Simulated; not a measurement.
**LaF3 (P6_3/mmc): the equilibrium volume**

At what volume is LaF3 (P6_3/mmc) free of pressure? This structure was made by substitution into a known type, so it needn't be the compound's stable form.

Computed with an electronic-structure code (DFT PBE, scalar-relativistic, plane waves, PAW, unless a step's input says otherwise).

4 further runs of the same task are left out: 4 set aside as unsound or not needed.

**1. The structure to begin with**

It takes space group P6_3/mmc (No. 194, hexagonal). Conventional cell: a = 4.162 Å, b = 4.162 Å, c = 7.378 Å, α = 90.00°, β = 90.00°, γ = 120.00°. La (site symmetry -6m2) has 5 F at 2.36 to 2.40 Å as nearest neighbours. Around F (site symmetry -6m2) lie 3 La at 2.40 Å. F (site symmetry 3m) is surrounded by 1 La at 2.36 Å.

As a file:

```
CELL_PARAMETERS angstrom
4.16178 0.00000 0.00000
-2.08089 3.60421 0.00000
0.00000 0.00000 7.37843
ATOMIC_POSITIONS crystal
La 0.33333 0.66667 0.25000
La 0.66667 0.33333 0.75000
F 0.00000 0.00000 0.25000
F 0.00000 0.00000 0.75000
F 0.33333 0.66667 0.57000
F 0.66667 0.33333 0.07000
F 0.66667 0.33333 0.43000
F 0.33333 0.66667 0.93000
```

**2. The first run (PBE, 6×6×4 mesh)**

input.yaml reads:

```yaml
crystal:
  lattice:
    - [4.16177937, 0.0, 0.0]
    - [-2.08088969, 3.60420666, 0.0]
    - [0.0, 0.0, 7.37842949]
  atoms:
    - { symbol: La, position: [0.3333333333, 0.6666666667, 0.25] }
    - { symbol: La, position: [0.6666666667, 0.3333333333, 0.75] }
    - { symbol: F, position: [0.0, 0.0, 0.25] }
    - { symbol: F, position: [0.0, 0.0, 0.75] }
    - { symbol: F, position: [0.3333333333, 0.6666666667, 0.57] }
    - { symbol: F, position: [0.6666666667, 0.3333333333, 0.07] }
    - { symbol: F, position: [0.6666666667, 0.3333333333, 0.43] }
    - { symbol: F, position: [0.3333333333, 0.6666666667, 0.93] }
basis:
  ecutwfc: 420
kpoints:
  mp_grid: { grid: [6, 6, 4] }
hamiltonian:
  xc: pbe
scf:
  occupations: { method: gaussian, width: 0.1 }
output:
  forces: true
  stress: true
  eigenvalues: true
```

Command:

```console
$ dft run input.yaml --threads 8 --pin off --max-ram 14336MiB --backend cpu --events-out ev --progress --plain --runs-dir out
```

Further steps of the session: Full relaxation (PBE, 6×6×4 mesh); Full relaxation.

**Question.** What will these runs give? Wanted: volume; pressure; conventional cell; gap on the mesh.

As calculated:

```
         quantity                                                                       value
           volume                                                              14.091 Å³/atom
         pressure                                                                    0.00 GPa
conventional cell  a = 4.199 Å, b = 4.199 Å, c = 7.383 Å, α = 90.00°, β = 90.00°, γ = 120.00°
  gap on the mesh                                                                     5.81 eV
```

**Reading.** Over the 3 runs shown the cell moved from 13.83 to 14.09 Å³/atom, a change of +1.9 %, where the pressure is zero within 0.01 GPa.

The gaps are Kohn-Sham values of a semilocal functional, not quasiparticle or optical gaps. Such gaps usually fall short of the measured ones.

Wall-clock times with 8 atoms in the input: PBE single point, 0.9 s; PBE cell relaxation (2 runs), 4.1 to 4.8 s each. They ran on 8 threads of Arm Neoverse V1. Each time covers all that its run computed. The hosts were shared, and the program was a development build.
